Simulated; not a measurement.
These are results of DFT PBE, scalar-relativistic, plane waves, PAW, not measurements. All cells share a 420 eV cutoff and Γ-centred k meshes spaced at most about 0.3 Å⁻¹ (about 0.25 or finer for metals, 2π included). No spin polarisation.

These are static total energies at zero pressure.

Two forms of SiPdRu₅ were relaxed alike.

A. Space group P4/mmm (No. 123), tetragonal, a = 3.945 Å, c = 6.499 Å. Si has 8 Ru at 2.41 Å and 2 Ru at 3.25 Å; Ru on a site of symmetry 4/mmm has 8 Ru at 2.71 Å, 4 Pd at 2.79 Å and 2 Si at 3.25 Å; Ru on a site of symmetry 2mm has 2 Si at 2.41 Å, 2 Pd at 2.71 Å and 7 Ru at 2.71–2.79 Å; Pd has 12 Ru at 2.71–2.79 Å.

B. Space group P4/mmm (No. 123), tetragonal, a = 3.952 Å, c = 6.459 Å. Si is surrounded by 8 Ru at 2.42 Å and 2 Pd at 3.23 Å; around Ru on a site of symmetry 4/mmm lie 8 Ru at 2.70 Å and 4 Pd at 2.79 Å; Ru on a site of symmetry 2mm is surrounded by 2 Si at 2.42 Å, 2 Pd at 2.70 Å and 7 Ru at 2.70–2.79 Å; Pd is surrounded by 12 Ru at 2.70–2.79 Å and 2 Si at 3.23 Å.

Question: Which arrangement of the elements on these sites is preferred, and by what margin?

Answer: B is lower, by 84 meV/atom. The two share one framework of sites and differ in which element sits where. A has space group P4/mmm (No. 123), 14.4 Å³/atom and no gap on its mesh; B has space group P4/mmm (No. 123), 14.4 Å³/atom and no gap. Counting Pd or Ru atoms around Si (for each partner element, those within 1.25 times its shortest distance or 1.15 times the sum of covalent radii, where it is the nearest in units of that sum or under 1.3; a plus sign parts groups by distance over the sum of covalent radii), A has Si 8 and B has Si 8+2. Even the lower one lies +0.08 eV/atom against the reference forms of the elements (uncorrected), so neither is stable at this level. Both come from invented guesses.
